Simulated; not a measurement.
# Single point on C

Cell: C placed on the sites of a small cell holding one bonded unit (one element), then sheared and rattled.

Level of theory: PBE (full-potential LAPW, scalar-relativistic, Dirac core shells, point nucleus). Coarse mesh: 2×2×2 (half-step shift), σ = 0.15 eV (Fermi–Dirac). For a metal, stress, forces and moments on so few k-points can be far from the converged ones. The run is spin-unpolarised. Loosely bonded atoms or small units may carry spin, which this run forbids.

Lattice vectors (Å):
```
-2.1282  1.8909  2.0132
 2.1692 -2.0205  2.1838
 2.1697  2.0621 -2.1428
```

| atom | x | y | z (fractional) |
| --- | --- | --- | --- |
| C1 | 0.1530 | 0.9094 | 0.1109 |
| C2 | 0.2395 | 0.6208 | 0.9513 |

Q: Give the forces on the atoms and the pressure.

A: 
Forces in eV/Å:
```
C1    4.594 -2.380  0.136
C2   -4.594  2.380 -0.136
```

Stress tensor (GPa, compression positive):
```
 13.96   0.19   1.29
  0.19  -7.71  -2.37
  1.29  -2.37 -18.71
```

```
Pressure      : -4.16 GPa
Largest force : 5.176 eV/Å
```
